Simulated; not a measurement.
The elements of this relaxed trial crystal are hidden behind letters.

```
lattice vectors (Å)
   5.9924    0.0000    0.0000
  -2.9962    5.1896    0.0000
   0.0000    0.0000    3.3239
fractional positions
X 0.3333 0.6667 0.5000
X 0.6667 0.3333 0.5000
X 0.0000 0.0000 0.0000
Z 0.3885 0.0000 0.0000
Z 0.6115 0.6115 0.0000
Z 0.0000 0.3885 0.0000
```

Level of theory: DFT PBE, scalar-relativistic, plane waves, PAW. Plane waves to 420 eV, a 6×6×12 mesh through Γ for the 6-atom cell and 0.10 eV Gaussian smearing; collinear spin.

| Property | Result |
| --- | --- |
| Space group | P-62m (No. 189) |
| Conventional cell | a = 5.992 Å, c = 3.324 Å |
| Volume per atom | 17.23 Å³ |
| Density | 8.00 g/cm³ |
| Energy over the elements | −0.60 eV/atom |
| Gap on the 6×6×12 mesh of the 6-atom cell | 0 eV (a metal) |
| Net moment per atom | 3.00 μB |

Energies are uncorrected and count from the elements' standard states at the same level.

Question: X is a lanthanide and Z is a p-block element of period 2. Which elements are they?

Answer: X = Eu, Z = N, so the formula is EuN. Density times volume gives a mean mass of 8.00 × 17.23/1.6605 = 83.0 u per atom, and this set has 83.0 u. Among the elements that the hints allow, noble gases aside, only these give it. Around Eu on a site of symmetry -6 lie 6 N at 2.49 Å; around Eu on a site of symmetry -62m lie 3 N at 2.33 Å; N is surrounded by 1 Eu at 2.33 Å and 4 Eu at 2.49 Å.

The 4f shell of Eu is treated without a Hubbard U, which places its levels poorly. Another magnetic order may lie lower. Symmetry constrained the relaxation, so the result can be a saddle point.

Wall times with 6 atoms in the input, where recorded: PBE single point, 29 s; PBE cell relaxation, 7.4 min. They ran on one thread of Intel Xeon at 2.7 GHz. Launch command: `dft run input.yaml --threads 1 --pin off --max-ram 2560MiB --backend cpu --events-out ev --progress --plain --runs-dir out`. The times give a sense of scale, and aren't a controlled comparison. The hosts were shared with other jobs. The program was a development build.
